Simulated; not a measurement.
All numbers below come from an electronic-structure code, DFT PBE, scalar-relativistic, plane waves, PAW. Settings: cutoff 420 eV, Γ-centred meshes spaced at most about 0.3 Å⁻¹, and about 0.25 Å⁻¹ or finer for metals (2π included), Gaussian smearing. Collinear spin in cells that started with moments and kept them past the coarse steps, no spin elsewhere.

These are static total energies at zero pressure.

Compare these two cells of Gd3S, each relaxed at this level.

A. (site moments Gd 7.2 (×3) μB)

```
CELL_PARAMETERS angstrom
4.64697 0.00000 0.00000
0.00000 4.64697 0.00000
0.00000 0.00000 4.64697
ATOMIC_POSITIONS crystal
Gd 0.00000 0.50000 0.50000
Gd 0.50000 0.00000 0.50000
Gd 0.50000 0.50000 0.00000
S 0.00000 0.00000 0.00000
```

B. (site moments Gd 7.4, -6.9 (×2) μB)

```
CELL_PARAMETERS angstrom
0.00000 3.73691 3.73691
3.73691 0.00000 3.73691
3.73691 3.73691 0.00000
ATOMIC_POSITIONS crystal
Gd 0.00000 0.00000 0.00000
Gd 0.75000 0.75000 0.75000
Gd 0.25000 0.25000 0.25000
S 0.50000 0.50000 0.50000
```

**Question.** Which would you expect to be lower, and how large is the difference?

**Answer.** A is lower, by 214 meV/atom. A has space group Pm-3m (No. 221), 25.1 Å³/atom and no gap on its mesh; B has the BiF3 (D0_3) type, space group Fm-3m (No. 225), 26.1 Å³/atom and no gap. Counting Gd atoms around S (those within 1.25 times the shortest such distance or 1.15 times the sum of covalent radii; a plus sign parts nearer from farther groups), A has S 12 and B has S 8+6. Their magnetic states differ too, which can make part of the margin. The denser one is the lower, and pressure would at first widen the difference. Both come from invented guesses.

The 4f shell of Gd is treated without a Hubbard U, which places its levels poorly. The magnetic state reached may not be the lowest. Cells relaxed within their symmetry can be saddle points. Some candidate types were left out of the draw beforehand, so a known form may be missing.

Two of the runs behind this (PBE cell relaxation; inputs of 4 atoms) took 4.1 min of wall time each, on one thread of Arm Neoverse N1. Launch command: `dft run input.yaml --threads 1 --pin off --max-ram 2560MiB --backend cpu --events-out ev --progress --plain --runs-dir out`. The hosts were shared, and the program was a development build.
